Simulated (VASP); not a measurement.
# GaAs in VASP: one cell, several levels of theory

What does VASP give for zincblende GaAs, under -1.5 % biaxial strain in the (111) plane, free along [111], the cell held fixed? Runs: PBE, r2SCAN. The results are then set beside those of the unnamed code for the same cell.

Program: VASP 6.6.1. PAW datasets, plane waves. Computed at 0 K without zero-point motion; spin polarisation is off.

### Step 1. Starting point

The cell comes from an earlier relaxation with r2SCAN in another program, then strained, with the atoms relaxed again.

The symmetry is R3m (No. 160, trigonal); a = 3.946 Å, c = 9.879 Å in the conventional setting, 22.21 Å³ an atom. Around Ga lie 4 As at 2.43–2.45 Å; around As lie 4 Ga at 2.43–2.45 Å.

Coordinates:

```cif
data_structure
_symmetry_space_group_name_H-M 'P 1'
_symmetry_Int_Tables_number 1
_cell_length_a 4.0043
_cell_length_b 4.0043
_cell_length_c 4.0043
_cell_angle_alpha 59.047
_cell_angle_beta 59.047
_cell_angle_gamma 59.047
_cell_volume 44.41
loop_
_atom_site_label
_atom_site_type_symbol
_atom_site_fract_x
_atom_site_fract_y
_atom_site_fract_z
_atom_site_occupancy
Ga1 Ga 0.00098 0.00098 0.00098 1
As1 As 0.24902 0.24902 0.24902 1
```

### Step 2. PBE at this geometry

File INCAR:

```
ENCUT = 520.000000
SIGMA = 0.020000
EDIFF = 1.00e-07
GGA = PE
PREC = Accurate
IBRION = -1
ISIF = 2
ISMEAR = -1
NBANDS = 16
NELM = 120
NSW = 0
LASPH = .TRUE.
LCHARG = .TRUE.
LELF = .TRUE.
LWAVE = .FALSE.
LREAL = .FALSE.
```

File KPOINTS:

```
KPOINTS created by Atomic Simulation Environment
0
Gamma
8 8 8
0 0 0
```

File KPOINTS_OPT:

```
special points
6
Reciprocal
0.0000000000 0.0000000000 0.0000000000 1
-0.5000000000 -0.5000000000 0.0000000000 1
-0.3750000000 -0.3750000000 0.2500000000 1
-0.3750000000 0.0000000000 0.3750000000 1
0.0000000000 0.0000000000 0.5000000000 1
-0.5000000000 -0.2500000000 0.2500000000 1
```

File POSCAR:

```
Ga As
 1.0000000000000000
     0.0407578471000000    2.8313466658999999    2.8313466658999999
     2.8313466658999999    0.0407578471000000    2.8313466658999999
     2.8313466658999999    2.8313466658999999    0.0407578471000000
 Ga  As
   1   1
Cartesian
  0.0055623797537126  0.0055623797537126  0.0055623797537126
  1.4203004149712875  1.4203004149712875  1.4203004149712872
```

Potentials: the recommended PBE PAW datasets, 18 valence electrons in the neutral cell.

On the command line:

```console
> mpirun -np 1 vasp_std
```

Printed to the terminal (iteration lines stand in OSZICAR):

```text
POSCAR found type information on POSCAR GaAs
 POSCAR found :  2 types and       2 ions
 LDA part: xc-table for (Slater+PW92), standard interpolation
 POSCAR, INCAR and KPOINTS ok, starting setup
 FFT: planning ... GRIDC
 FFT: planning ... GRID_SOFT
 FFT: planning ... GRID
 WAVECAR not read
 entering main loop
 Start KPOINTS_OPT (optional k-point list driver)
k-point batch [1-6\6]
```

OSZICAR:

```text
N       E                     dE             d eps       ncg     rms          rms(c)
DAV:   1     0.818081616844E+02    0.81808E+02   -0.89454E+03  2144   0.156E+03
DAV:   2    -0.206663757311E+01   -0.83875E+02   -0.80177E+02  2376   0.307E+02
DAV:   3    -0.829544054434E+01   -0.62288E+01   -0.62079E+01  2464   0.652E+01
DAV:   4    -0.838596520936E+01   -0.90525E-01   -0.90512E-01  2552   0.865E+00
DAV:   5    -0.838723009192E+01   -0.12649E-02   -0.12648E-02  2592   0.920E-01    0.296E+00
DAV:   6    -0.824221679609E+01    0.14501E+00   -0.21212E-01  3208   0.808E+00    0.179E+00
DAV:   7    -0.822111796107E+01    0.21099E-01   -0.66786E-02  2536   0.189E+00    0.563E-01
DAV:   8    -0.822193298168E+01   -0.81502E-03   -0.10582E-02  2488   0.116E+00    0.117E-01
DAV:   9    -0.822233055922E+01   -0.39758E-03   -0.94984E-04  2472   0.354E-01    0.495E-02
DAV:  10    -0.822239603972E+01   -0.65480E-04   -0.74844E-05  2824   0.944E-02    0.269E-02
DAV:  11    -0.822244503531E+01   -0.48996E-04   -0.67692E-05  2336   0.634E-02    0.281E-03
DAV:  12    -0.822244534013E+01   -0.30482E-06   -0.13566E-06  2720   0.171E-02    0.148E-03
DAV:  13    -0.822244555561E+01   -0.21548E-06   -0.49205E-07  2488   0.457E-03    0.640E-04
DAV:  14    -0.822244554514E+01    0.10470E-07   -0.83380E-09  1920   0.775E-04
   1 F= -.82224455E+01 E0= -.82224455E+01  d E =-.193211E-08
       N       E                     dE             ncg
DAV:   1     0.152713330441E+04   -0.32403E+04      192
DAV:   2     0.101076246630E+04   -0.51637E+03      224
DAV:   3     0.970543276384E+03   -0.40219E+02      232
DAV:   4     0.969954075614E+03   -0.58920E+00      264
DAV:   5     0.969946492863E+03   -0.75828E-02      232
DAV:   6     0.969946189093E+03   -0.30377E-03      288
DAV:   7     0.969946183329E+03   -0.57642E-05      232
DAV:   8     0.969946182986E+03   -0.34342E-06      240
DAV:   9     0.969946182962E+03   -0.23632E-07      192
```

The lines after F= are the extra pass for the points of KPOINTS_OPT, at fixed density; their E is not a total energy.

From OUTCAR:

```text
k-points           NKPTS =     65   k-points in BZ     NKDIM =     65   number of bands    NBANDS=     16

   NELECT =      18.0000    total number of electrons

   dimension x,y,z NGX =    30 NGY =   30 NGZ =   30
   dimension x,y,z NGXF=    60 NGYF=   60 NGZF=   60

  energy-cutoff  :      520.00
  volume of cell :       44.41
      direct lattice vectors                 reciprocal lattice vectors
     0.040757847  2.831346666  2.831346666    -0.180454062  0.177893250  0.177893250
     2.831346666  0.040757847  2.831346666     0.177893250 -0.180454062  0.177893250
     2.831346666  2.831346666  0.040757847     0.177893250  0.177893250 -0.180454062

 k-points in reciprocal lattice and weights: KPOINTS created by Atomic Simulation Env
   0.00000000  0.00000000  0.00000000       0.002
   0.12500000  0.00000000 -0.00000000       0.012
   0.25000000  0.00000000 -0.00000000       0.012
   0.37500000  0.00000000 -0.00000000       0.012
   0.50000000  0.00000000 -0.00000000       0.006
   0.12500000  0.12500000  0.00000000       0.012
   0.25000000  0.12500000 -0.00000000       0.023
   0.37500000  0.12500000 -0.00000000       0.023
[... 57 more k-points ...]

 E-fermi :   4.4495

 k-point     1 :       0.0000    0.0000    0.0000
  band No.  band energies     occupation
      1     -10.7460      2.00000
      2     -10.7460      2.00000
      3     -10.7457      2.00000
      4     -10.6625      2.00000
      5     -10.6625      2.00000
      6      -8.7544      2.00000
      7       3.9723      2.00000
      8       4.1549      2.00000
      9       4.1549      2.00000
     10       4.7301      0.00000
     11       7.6913      0.00000
     12       7.9080      0.00000
     13       7.9080      0.00000
     14      11.7419      0.00000
     15      14.2623      0.00000
     16      14.2623      0.00000

 k-point     2 :       0.1250    0.0000   -0.0000
  band No.  band energies     occupation
      1     -10.7611      2.00000
      2     -10.7421      2.00000
      3     -10.7418      2.00000
      4     -10.6629      2.00000
      5     -10.6625      2.00000
      6      -8.5646      2.00000
      7       2.1806      2.00000
      8       3.7552      2.00000
      9       3.9017      2.00000
     10       5.7217      0.00000
     11       8.0676      0.00000
     12       8.2623      0.00000
     13       8.3873      0.00000
     14      12.7076      0.00000
     15      13.3247      0.00000
     16      13.4236      0.00000

 k-point     3 :       0.2500    0.0000   -0.0000
  band No.  band energies     occupation
      1     -10.7936      2.00000
      2     -10.7339      2.00000
      3     -10.7334      2.00000
      4     -10.6627      2.00000
      5     -10.6615      2.00000
      6      -8.0339      2.00000
      7      -0.0402      2.00000
      8       3.3079      2.00000
      9       3.4309      2.00000
     10       5.5405      0.00000
     11       8.6131      0.00000
     12       8.7586      0.00000
     13      10.1678      0.00000
     14      12.9847      0.00000
     15      13.0982      0.00000
     16      13.2532      0.00000

 k-point     4 :       0.3750    0.0000   -0.0000
  band No.  band energies     occupation
      1     -10.8224      2.00000
      2     -10.7276      2.00000
      3     -10.7268      2.00000
      4     -10.6608      2.00000
      5     -10.6586      2.00000
      6      -7.3188      2.00000
      7      -1.8405      2.00000
      8       2.9677      2.00000
      9       3.0693      2.00000
     10       5.1981      0.00000
     11       8.7142      0.00000
     12       8.8072      0.00000
     13      11.7693      0.00000
     14      13.1222      0.00000
     15      14.2033      0.00000
     16      14.5277      0.00000

 k-point     5 :       0.5000    0.0000   -0.0000
  band No.  band energies     occupation
      1     -10.8335      2.00000
      2     -10.7256      2.00000
      3     -10.7246      2.00000
      4     -10.6594      2.00000
      5     -10.6568      2.00000
      6      -6.9060      2.00000
      7      -2.6244      2.00000
      8       2.8463      2.00000
      9       2.9395      2.00000
     10       5.0693      0.00000
     11       8.6594      0.00000
     12       8.7433      0.00000
     13      11.8241      0.00000
     14      14.6334      0.00000
     15      15.8060      0.00000
     16      16.3124      0.00000

 k-point     6 :       0.1250    0.1250    0.0000
  band No.  band energies     occupation
      1     -10.7687      2.00000
      2     -10.7388      2.00000
      3     -10.7383      2.00000
      4     -10.6656      2.00000
      5     -10.6605      2.00000
      6      -8.5047      2.00000
      7       2.1205      2.00000
      8       3.3540      2.00000
      9       3.4894      2.00000
     10       6.5221      0.00000
     11       7.2033      0.00000
     12       8.7659      0.00000
     13       8.8716      0.00000
     14      12.1338      0.00000
     15      13.0624      0.00000
     16      14.5151      0.00000

 k-point     7 :       0.2500    0.1250   -0.0000
  band No.  band energies     occupation
      1     -10.7941      2.00000
      2     -10.7321      2.00000
      3     -10.7296      2.00000
      4     -10.6681      2.00000
      5     -10.6588      2.00000
      6      -8.0892      2.00000
      7       0.4788      2.00000
      8       2.8230      2.00000
      9       2.9433      2.00000
     10       6.6189      0.00000
     11       7.6527      0.00000
     12       9.4974      0.00000
     13       9.7017      0.00000
     14      11.9875      0.00000
     15      14.2458      0.00000
     16      14.3269      0.00000

 k-point     8 :       0.3750    0.1250   -0.0000
  band No.  band energies     occupation
      1     -10.8204      2.00000
      2     -10.7264      2.00000
      3     -10.7222      2.00000
      4     -10.6669      2.00000
      5     -10.6573      2.00000
      6      -7.4199      2.00000
      7      -1.3131      2.00000
      8       2.2744      2.00000
      9       2.5583      2.00000
     10       6.3281      0.00000
     11       8.3168      0.00000
     12       9.6590      0.00000
     13      10.4331      0.00000
     14      13.4149      0.00000
     15      14.2977      0.00000
     16      15.1308      0.00000

 k-point     9 :       0.5000    0.1250    0.0000
  band No.  band energies     occupation
      1     -10.8351      2.00000
      2     -10.7236      2.00000
      3     -10.7196      2.00000
      4     -10.6626      2.00000
      5     -10.6577      2.00000
      6      -6.8352      2.00000
      7      -2.4565      2.00000
      8       1.8426      2.00000
      9       2.5496      2.00000
     10       6.1299      0.00000
     11       8.4186      0.00000
     12       9.3753      0.00000
     13      12.0053      0.00000
     14      13.7820      0.00000
     15      15.4509      0.00000
     16      16.0004      0.00000

 k-point    10 :      -0.3750    0.1250    0.0000
  band No.  band energies     occupation
      1     -10.8315      2.00000
      2     -10.7238      2.00000
      3     -10.7216      2.00000
      4     -10.6620      2.00000
      5     -10.6591      2.00000
      6      -6.9750      2.00000
      7      -2.2011      2.00000
      8       1.7149      2.00000
      9       2.8283      2.00000
     10       6.1534      0.00000
     11       8.6185      0.00000
     12       9.1138      0.00000
     13      11.8598      0.00000
     14      13.7050      0.00000
     15      13.9654      0.00000
     16      16.0070      0.00000

 k-point    11 :      -0.2500    0.1250    0.0000
  band No.  band energies     occupation
      1     -10.8110      2.00000
      2     -10.7288      2.00000
      3     -10.7266      2.00000
      4     -10.6654      2.00000
      5     -10.6594      2.00000
      6      -7.6505      2.00000
      7      -0.7653      2.00000
      8       1.9621      2.00000
      9       3.3038      2.00000
     10       6.3589      0.00000
     11       8.7784      0.00000
     12       8.8439      0.00000
     13      10.2498      0.00000
     14      12.3367      0.00000
     15      13.9536      0.00000
     16      15.3772      0.00000

 k-point    12 :      -0.1250    0.1250    0.0000
  band No.  band energies     occupation
      1     -10.7824      2.00000
      2     -10.7376      2.00000
      3     -10.7339      2.00000
      4     -10.6652      2.00000
      5     -10.6608      2.00000
      6      -8.2576      2.00000
      7       0.9853      2.00000
      8       2.7238      2.00000
      9       3.7565      2.00000
     10       6.3452      0.00000
     11       8.1376      0.00000
     12       8.2838      0.00000
     13       9.6154      0.00000
     14      12.2912      0.00000
     15      13.4015      0.00000
     16      13.9929      0.00000

[... the tables of k-points 13 to 65 left out ...]

  Total        1.3386399      1.3386399      1.3386399     -0.2384531     -0.2384531     -0.2384531
  in kB       48.2886332     48.2886332     48.2886332     -8.6016972     -8.6016972     -8.6016972
  external PRESSURE =      48.2886332 kB  Pullay stress =       0.0000000 kB

 POSITION                                       TOTAL-FORCE (eV/Angst)
 -----------------------------------------------------------------------------------
      0.00556      0.00556      0.00556         0.010790      0.010790      0.010790
      1.42030      1.42030      1.42030        -0.010790     -0.010790     -0.010790
 -----------------------------------------------------------------------------------
    total drift:                                0.000163      0.000163      0.000163

  FREE ENERGIE OF THE ION-ELECTRON SYSTEM (eV)
  ---------------------------------------------------
  free  energy   TOTEN  =        -8.2224455451 eV

  energy  without entropy=       -8.2224455432  energy(sigma->0) =       -8.22244554
```

Hardware: 1 MPI rank of Intel Xeon 6975P-C, shared host.

The levels at the points of KPOINTS_OPT are read from vasprun.xml.

Near the gap, in eV above the top of the last filled band v; c is the band after it:

```csv
point,v−1,v,c,c+1
Γ,0.00,0.00,0.58,3.54
X,-2.88,-2.71,1.32,1.64
U,-4.03,-2.29,2.00,4.44
K,-3.98,-2.45,1.78,4.78
L,-1.31,-1.22,0.91,4.50
W,-3.68,-3.48,4.53,4.73
```

Gap with PBE: 0.58 eV, direct (Γ). Pressure: 4.83 GPa, and the largest force is 0.019 eV/Å, on atom 1 (Ga).

Axes a, b and c in the maps are those of this run's conventional cell (a, b, c = 3.946, 3.946, 9.879 Å).

Density in a lattice plane of the grid's cell (edges 3.95 and 9.88 Å, at 0.333 of the third edge), which holds Ga and As.

Values in e/Å³, 12 rows by 6 columns:
```
 0.08  0.10  0.08  0.06  0.06  0.06
 0.10  0.16  0.10  0.03  0.02  0.04
 0.26  0.45  0.25  0.07  0.03  0.07
 0.22  0.39  0.22  0.06  0.03  0.06
 0.08  0.13  0.08  0.03  0.02  0.03
 0.10  0.14  0.10  0.06  0.05  0.06
 0.25  0.28  0.26  0.31  0.93  0.31
 0.22  0.17  0.22  2.77 15.61  2.94
 0.08  0.04  0.08  0.31  1.17  0.32
 0.10  0.04  0.10  0.40  0.66  0.40
 0.25  0.13  0.26  0.59 -0.25  0.58
 0.22  0.20  0.22  0.39  0.51  0.39
```
Columns run along the first of these edges and rows up along the second, over one cell in 6 and 12 even steps from the bottom left corner. Atoms in the plane (fractional): Ga at (0.67, 0.33), As at (0.67, 0.08).

ELF in the same plane.

Ten even steps from ' ' (0.01) to '@' (0.84):
```
--::::----==++++++==
..::::::..          
--==++--..        ..
++##%%**--        ::
##@@@@%%++..    ..==
##%%%%##++..    ..==
++++++++--..      ::
::----::..        ..
..::::::..          
--++++==::..    ..::
**######++--::::--++
%%%%%%%%**--::::--++
**######==::    ..==
==----==--::    ::--
..    ..----======--
::    ..==%%@@@@%%**
==..  --##@@@@@@@@%%
##--::**@@@@**++%%@@
##==--**@@@@####@@@@
++----==%%@@@@@@@@%%
```
Columns run along the first of these edges and rows up along the second, over one cell in 10 and 20 even steps from the bottom left corner. Atoms in the plane (fractional): Ga at (0.67, 0.33), As at (0.67, 0.08).

Both are smooth fields of the valence electrons: close to the nuclei they are not physical.

The highest ELF values outside the cores: 0.89 on the As–Ga line, 0.9 Å from As.

(Continued in part 2 of 2.)

Wall times with 2 atoms in the input: PBE single point, 22 s; r2SCAN single point, 94 s. They ran on one MPI rank of Intel Xeon 6975P-C. Each time covers all that its run computed. The machines were shared, so the times are rough.
